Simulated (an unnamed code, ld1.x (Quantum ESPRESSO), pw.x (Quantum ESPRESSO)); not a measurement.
## From atom to crystal: PAW potential for Zr (Z = 40)

Zr (Z = 40), PAW, made with ld1.x (Quantum ESPRESSO) 7.5 (PBE, scalar-relativistic). Core [Ar] 3d10, reference 4s2 4p6 4d2 5s2 5p0. Waves: 4s (bound): rcut 1.60, rcutus 1.80 bohr; 5s (bound): rcut 1.60, rcutus 1.80 bohr; 4p (bound): rcut 1.95, rcutus 2.50 bohr; 5p (bound, empty): rcut 1.95, rcutus 2.50 bohr; 4d (bound): rcut 2.20, rcutus 2.70 bohr; 4d channel at 2.45 Ry: rcut 2.20, rcutus 2.70 bohr; 4f channel at 0.3 Ry: rc 2.65 bohr. Local part: the f channel. Core correction: a·sin(br)/r model core inside 1.80 bohr. Augmentation charge: BESSEL, radius 1.75 bohr.

Atomic tests: cutoffs needed: 18 Ry and 30 Ry (the cutoffs (Ry, on a coarse ladder) from which the occupation-weighted sum of valence levels, in a spherical-Bessel basis at the reference potential, stays within 10 and 1 mRy of its value at 400 Ry); ghost test: no extra level below or beside the all-electron valence levels (s, p, d, f tested) (spherical-Bessel basis up to 400 Ry, 20 bohr box); configuration tests: test run stopped at test 6 of 7 (negative rho).

Crystal test: sc Zr in pw.x 7.5, no spin, 11³ k-points, Fermi–Dirac smearing 0.01 Ry, cutoffs 40/320 Ry. The reference is all-electron LAPW (unnamed code) with the same functional, mesh and smearing; V0 and B0 come from Birch–Murnaghan fits to the pressures at five volumes. Errors are pseudo minus all-electron; Δ is the rms difference of the E(V) curves that follow from these fits, minima aligned, over ±6 % about the mean V0. Mesh and smearing are coarse, so the numbers serve the comparison and aren't converged zero-temperature values; the lattice is a test structure that the element need not adopt.

| V (Å³/atom) | P all-electron (GPa) | P pseudo (GPa) |
| --- | --- | --- |
| 23.789 | 3.03 | 3.00 |
| 24.415 | 1.13 | 1.09 |
| 25.041 | -0.56 | -0.61 |
| 25.667 | -2.07 | -2.12 |
| 26.293 | -3.42 | -3.48 |

All-electron: a0 = 2.917 Å (V0 = 24.83 Å³/atom), B0 = 65.9 GPa.

Pseudopotential: mean pressure error (GPa): -0.05; a0 (Å): 2.917; a0 error (%): -0.02; B0 error (%): +0.7; Δ (meV/atom): 0.2. Atomic configuration tests: test run stopped at test 6 of 7 (negative rho).

Problem. At the middle volume, how do free energy and pressure move when the wave cutoff is lowered (ecutrho held at 320 Ry)?

Solution.

```
cutoff (Ry)  shift of F (meV/atom)  shift of P (GPa)
         18                 +266.1             -7.09
         24                  +26.9             -0.33
         32                   +7.6             -0.25
```

The run at the middle volume (56 k-points, 9 iterations) took about 12 s on one core of a shared host (Neoverse-V1, 64 threads, 495 GiB, load 13).
